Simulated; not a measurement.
The Hg–W system

Computed with an electronic-structure code, DFT PBE, scalar-relativistic, plane waves, PAW. Settings: cutoff 420 eV, Γ-centred meshes spaced at most about 0.3 Å⁻¹, and about 0.25 Å⁻¹ or finer for metals (2π included), Gaussian smearing. No spin polarisation.

Formation energies are uncorrected and refer to the elements' standard structures at the same level. The references include crystalline Hg.

These are static total energies at zero pressure. These runs have no spin–orbit coupling, which can matter for Hg and W.

Database cells and invented structures were relaxed alike (other known phases may be missing); the table has the lowest at each composition. The lowest database cell of Hg (-0.019) lies slightly below the reference, and the hull starts from that value.

| phase | lowest structure | reached from | V (Å³/atom) | ΔE_f (eV/atom) | above hull (eV/atom) | gap on mesh (eV) |
| --- | --- | --- | --- | --- | --- | --- |
| Hg3W | P6/mmm (No. 191) | Li3N type (P6/mmm) | 28.0 | 0.935 | 0.949 | 0.00 |
| Hg2W | P4_2/mnm (No. 136) | CaCl2 type (Pnnm), changed on relaxing | 25.7 | 0.951 | 0.964 | 0.00 |
| HgW | Pm-3m (No. 221) | caesium chloride type (Pm-3m) | 17.8 | 1.186 | 1.195 | 0.00 |
| HgW2 | R-3m (No. 166) | cadmium chloride type (R-3m) | 18.6 | 0.634 | 0.641 | 0.00 |
| HgW3 | Pm-3m (No. 221) | Cu3Au (L1_2) type (Pm-3m) | 16.7 | 0.609 | 0.614 | 0.00 |

No compound lies below the elements; the nearest is HgW3 at 0.609 eV/atom.

HgW3 in this cell would release 0.61 eV/atom by parting into 25.0 % Hg + 75.0 % W (shares of atoms). HgW2 in this cell would release 0.64 eV/atom by parting into 33.3 % Hg + 66.7 % W (shares of atoms). Hg3W in this cell would release 0.95 eV/atom by parting into 75.0 % Hg + 25.0 % W (shares of atoms). Some candidate types were left out of the draw beforehand, so a known form may be missing.
